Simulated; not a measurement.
Rb2BrF3: from a guess to a relaxed structure

These are results of an electronic-structure code, DFT PBE, scalar-relativistic, plane waves, PAW, not measurements. Cutoff 420 eV, Gaussian smearing, Γ-centred meshes. Cell and atoms relax first on a coarse mesh, the cell is then made exact in the group found at 0.06 to 0.08 Å, and last on a converged mesh; the steps can't lower the symmetry of their start. No spin polarisation.

Recipe of this trial structure of Rb2BrF3: random cell by space group and Wyckoff sites (I-4m2, No. 119). Its size is a rough estimate.

```cif
data_structure
_symmetry_space_group_name_H-M 'I-4m2'
_symmetry_Int_Tables_number 119
_cell_length_a 5.8904
_cell_length_b 5.8904
_cell_length_c 10.3693
_cell_angle_alpha 90.000
_cell_angle_beta 90.000
_cell_angle_gamma 90.000
_cell_volume 359.78
loop_
_atom_site_label
_atom_site_type_symbol
_atom_site_symmetry_multiplicity
_atom_site_Wyckoff_symbol
_atom_site_fract_x
_atom_site_fract_y
_atom_site_fract_z
_atom_site_occupancy
Rb1 Rb 4 f 0.00000 0.50000 0.47327 1
Br1 Br 2 b 0.50000 0.50000 0.00000 1
F1 F 4 e 0.50000 0.50000 0.20121 1
F2 F 2 a 0.00000 0.00000 0.00000 1
```

The zero of energy is the elements' standard structures at the same level (F₂ as a molecule); no fitted shifts are applied. The references include crystalline Br.

Q: Which structure results?

A: The symmetry stays I-4m2 (No. 119). The volume per atom grows by 53.8 %, from 30.0 to 46.1 Å³. The shortest distance goes from 2.09 Å (Br–F) to 1.98 Å (Br–F). The ratio c/a of the conventional cell changes by a factor of 1.74. Conventional cell: a = 5.658 Å, c = 17.285 Å. Rb is surrounded by 2 F at 2.88 Å, 2 Br at 3.17 Å and 2 F at 3.17 Å; around Br lie 2 F at 1.98 Å and 4 Rb at 3.17 Å; F on a site of symmetry 2mm is surrounded by 1 Br at 1.98 Å and 2 Rb at 2.88 Å; around F on a site of symmetry -4m2 lie 4 Rb at 3.17 Å.

```cif
data_structure
_symmetry_space_group_name_H-M 'I-4m2'
_symmetry_Int_Tables_number 119
_cell_length_a 5.6583
_cell_length_b 5.6583
_cell_length_c 17.2850
_cell_angle_alpha 90.000
_cell_angle_beta 90.000
_cell_angle_gamma 90.000
_cell_volume 553.40
loop_
_atom_site_label
_atom_site_type_symbol
_atom_site_symmetry_multiplicity
_atom_site_Wyckoff_symbol
_atom_site_fract_x
_atom_site_fract_y
_atom_site_fract_z
_atom_site_occupancy
Rb1 Rb 4 f 0.00000 0.50000 0.41700 1
Br1 Br 2 b 0.50000 0.50000 0.00000 1
F1 F 4 e 0.50000 0.50000 0.11475 1
F2 F 2 a 0.00000 0.00000 0.00000 1
```

Q: Give its energy and gap.

A: The energy over the elements is −1.835 eV/atom and the gap on the 8×8×8 mesh of the 6-atom cell is 2.28 eV.

It lies below the elements, which doesn't yet make it stable against other compounds or structures.

The last run used Gaussian smearing of 0.02 eV. Weakly bound directions are ill-defined at this level, which has no dispersion term. Kohn–Sham gaps at this level usually fall short of measured ones. The reference form of Br is held partly by dispersion forces, which this level lacks. A structure relaxed within its symmetry needn't be a true minimum.

Run times: 3 of the runs behind this (PBE cell relaxation; inputs of 6 atoms) took 93 s to 21 min of wall time each, on one thread of Arm Neoverse V1. Launch command: `dft run input.yaml --threads 1 --pin off --max-ram 2560MiB --backend cpu --events-out ev --progress --plain --runs-dir out`. The hosts were shared, and the program was a development build.
